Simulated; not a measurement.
Level of theory: DFT PBE, scalar-relativistic, plane waves, PAW. Settings: cutoff 420 eV, Γ-centred meshes spaced at most about 0.3 Å⁻¹, and about 0.25 Å⁻¹ or finer for metals (2π included), Gaussian smearing. No spin polarisation.

These are static total energies at zero pressure.

Question: Order these relaxed structures of Cu2Os by energy, lowest first, with the energy over the lowest of them.
A.

```xyz
6
Lattice="0.0000 3.3380 3.3380 3.3380 0.0000 3.3380 3.3380 3.3380 0.0000" Properties=species:S:1:pos:R:3 pbc="T T T"
Cu    4.1725    4.1725    4.1725
Cu    4.1725    2.5035    2.5035
Cu    2.5035    2.5035    4.1725
Cu    2.5035    4.1725    2.5035
Os    0.0000    0.0000    0.0000
Os    1.6690    1.6690    1.6690
```

B.

```xyz
3
Lattice="-1.2939 1.2939 5.7775 1.2939 -1.2939 5.7775 1.2939 1.2939 -5.7775" Properties=species:S:1:pos:R:3 pbc="T T T"
Cu    0.0000    0.0000    7.7397
Cu    0.0000    0.0000    3.8152
Os    0.0000    0.0000    0.0000
```

C.

```xyz
6
Lattice="2.6292 0.0000 0.0000 -1.3146 2.2770 0.0000 0.0000 0.0000 13.5752" Properties=species:S:1:pos:R:3 pbc="T T T"
Cu    0.0000    1.5180    4.5957
Cu    1.3146    0.7590    8.9795
Cu    1.3146    0.7590   11.3833
Cu    0.0000    1.5180    2.1919
Os    0.0000    0.0000    6.7876
Os    0.0000    0.0000    0.0000
```

D.

```xyz
6
Lattice="1.3216 0.7630 12.8898 -1.3216 0.7630 12.8898 0.0000 -1.5260 12.8898" Properties=species:S:1:pos:R:3 pbc="T T T"
Cu    0.0000    0.0000    4.2584
Cu    0.0000    0.0000   34.4109
Cu    0.0000    0.0000   10.6975
Cu    0.0000    0.0000   27.9718
Os    0.0000    0.0000   19.3346
Os    0.0000    0.0000    0.0000
```

E.

```xyz
3
Lattice="0.0000 2.8703 2.8703 2.8703 0.0000 2.8703 2.8703 2.8703 0.0000" Properties=species:S:1:pos:R:3 pbc="T T T"
Cu    1.4351    1.4351    1.4351
Cu    4.3054    4.3054    4.3054
Os    0.0000    0.0000    0.0000
```

Answer: D (0 meV/atom), B (83 meV/atom), C (112 meV/atom), A (179 meV/atom), E (935 meV/atom). Forms: D R-3m; B I4/mmm; C P6_3/mmc; A cubic Laves (C15) type, Fd-3m; E fluorite type, Fm-3m. Counting all near atoms (those within 1.25 times the shortest distance at each site; a plus sign parts nearer from farther groups): D has Cu 12, Os 12; B has Cu 12, Os 12; C has Cu 10, Os 12; A has Cu 6+6, Os 16; E has Cu 4+6, Os 8. Origin: A, B, C and E, invented; D, invented, then shaken at random and relaxed again. Shaken at random and relaxed again, C falls into D, 112 meV/atom lower, so it is a saddle point or a shallow minimum. Even the lowest of the cells shown lies +0.25 eV/atom against the elements.

The k mesh leaves some 4 meV/atom of noise in the energy of each metallic cell. Spin–orbit coupling, which can matter for Os, is left out. Cells without such a test can be saddle points. Some types were kept out of the candidates beforehand, so the set may lack a known form.
